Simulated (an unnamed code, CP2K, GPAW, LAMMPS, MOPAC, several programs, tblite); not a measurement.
# Cd2TeSe from cheap methods to r2SCAN

Aim: run Cd2TeSe through methods of unlike cost and see what each gets.

Program: LAMMPS, MOPAC, tblite, CP2K, GPAW, the unnamed code (versions at each run). Level of theory: no spin polarisation, static lattice; gaps from single points on the cell relaxed beforehand with r²SCAN. These are calculated values, not measurements.

1 further run of the same task is left out (set aside as unsound or not needed).

## Step 1: The system as given

It takes space group P3m1 (No. 156, trigonal). Conventional cell: a = 4.487 Å, b = 4.487 Å, c = 7.339 Å, α = 90.00°, β = 90.00°, γ = 120.00°. Cd (site symmetry 3m) is surrounded by 1 Se at 2.66 Å and 3 Te at 2.80 Å. Cd (site symmetry 3m) is surrounded by 3 Se at 2.71 Å and 1 Te at 2.84 Å. Around Te (site symmetry 3m) lie 4 Cd at 2.80 to 2.84 Å. Around Se (site symmetry 3m) lie 4 Cd at 2.66 to 2.71 Å.

Coordinates:

```cif
data_structure
_symmetry_space_group_name_H-M 'P3m1'
_symmetry_Int_Tables_number 156
_cell_length_a 4.4874
_cell_length_b 4.4874
_cell_length_c 7.3392
_cell_angle_alpha 90.000
_cell_angle_beta 90.000
_cell_angle_gamma 120.000
_cell_volume 127.99
loop_
_atom_site_label
_atom_site_type_symbol
_atom_site_symmetry_multiplicity
_atom_site_Wyckoff_symbol
_atom_site_fract_x
_atom_site_fract_y
_atom_site_fract_z
_atom_site_occupancy
Cd1 Cd 1 c 0.66667 0.33333 0.48355 1
Cd2 Cd 1 a 0.00000 0.00000 0.01510 1
Te1 Te 1 a 0.00000 0.00000 0.62780 1
Se1 Se 1 c 0.66667 0.33333 0.12155 1
```

The structure type (database structure) is imposed and need not be the compound's stable one.

**Question.** The methods are CdTeSe.bop.table, CdTeZnSeHgS0.sw, PM6, PM7, GFN1-xTB (tblite), GFN2-xTB (tblite), PBE/DZVP, PBE/single-zeta, PBE/SZV, coarse PBE, GLLB-SC, PBE, r2SCAN. What gap does r2SCAN give on this cell, and which other methods (full PBE left aside) come nearest to r2SCAN and farthest in gap, volume and bulk modulus?

| quantity | value |
| --- | --- |
| r2SCAN | gap 0.67 eV, 32.00 Å³/atom, B₀ 45 GPa |
| gap: nearest and farthest of the other methods | GLLB-SC (+0.11 eV), PM7 (+3.93 eV) |
| volume: nearest and farthest of the other methods | PM7 (-1.6 %), GFN2-xTB (tblite) (+8.8 %) |
| bulk modulus: nearest and farthest of the other methods | CdTeZnSeHgS0.sw (+5 %), PM7 (+177 %) |

What this shows: Among the 8 methods compared for the gap (full PBE left aside), GLLB-SC is nearest to r2SCAN and PM7 farthest. For the volume, of the 7 methods compared (full PBE left aside), PM7 comes nearest to r2SCAN and GFN2-xTB (tblite) is farthest. For the bulk modulus, of the 7 methods compared (full PBE left aside), CdTeZnSeHgS0.sw comes nearest to r2SCAN and PM7 is farthest. Classical potentials are fitted to lattice constants of common crystals, so a close volume there is built in, not predicted. A minimal basis or a coarse cutoff and mesh shifts results by its own error, so closeness to r2SCAN can be chance. Cluster runs see only the k-points that fold onto the zone centre, so their gaps can miss the band edges. GLLB-SC is compared with its derivative discontinuity added. PM6 ended in an unphysical state and is left out of the comparison. No volume is given for PBE/single-zeta, coarse PBE, which can hide a larger miss. CPU times on this cell: r2SCAN, 25 s. GFN1-xTB (tblite) disagrees with r2SCAN even on whether there is a gap. r2SCAN is a yardstick, not the truth: it usually gives gaps below the measured ones. Spin-orbit coupling is left out throughout.

Hardware for the timed runs behind this: 1 to 2 threads of Arm Neoverse V2. The hosts were shared, and the unnamed code was a development build.
